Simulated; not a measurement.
# Two states of EuMn₂As₂

```xyz
5
Lattice="2.1940 3.6973 0.0205 -2.1108 3.6492 -0.0089 0.0496 0.0112 7.1966" Properties=species:S:1:pos:R:3 pbc="T T T"
As   -0.0798    2.5615    2.1105
As    0.3678    4.8490    5.4680
Eu   -1.8788    3.8131    7.0421
Mn   -0.4758    2.2448    4.5658
Mn   -0.0269    5.0907    2.4606
```

Single point with LDA, with U_eff = 6.08 eV on Eu f (all-electron-ortho-atomic projectors). Cutoff 420 eV, PAW datasets, 5×5×3 (shifted by 0.5, 0.5, 0.5 steps) k mesh, fermi-dirac filling (width 0.0106 eV).

State A: Eu3 along (0.20, 0.32, 0.93), Mn4 along (-0.20, -0.32, -0.93), Mn5 along (0.20, 0.32, 0.93) (non-collinear spin). State B: Eu3 along (1.00, 0.05, 0.00), Mn4 along (1.00, 0.06, 0.00), Mn5 along (-1.00, -0.06, 0.00) (non-collinear spin).

Task: Which state is lower, and how do they differ?

Result: State B is lower by 4.6 meV an atom at zero smearing. So small a gap isn't resolved on this mesh where a state is a metal.

```json
{"state": "A", "free energy (meV/atom)": "4.7", "largest moment in a small sphere (μB)": "6.49", "net moment (μB/cell)": "7.63", "gap on mesh (eV)": "metal", "pressure (GPa)": "0.7", "largest force (eV/Å)": "8.29"}
{"state": "B", "free energy (meV/atom)": "0.0", "largest moment in a small sphere (μB)": "6.53", "net moment (μB/cell)": "6.70", "gap on mesh (eV)": "metal", "pressure (GPa)": "1.3", "largest force (eV/Å)": "8.56"}
```

Origin: a strained cell with displaced atoms, so it need not be a known compound. Caveats: the k mesh is coarse if the cell is a metal; atoms or cell far from equilibrium.

Time and hardware: of two timed runs behind this (inputs of 5 atoms), the shorter took 1.7 min of wall time and the longer 1.8 min, on 2 threads (processor not recorded). The program was a development build.
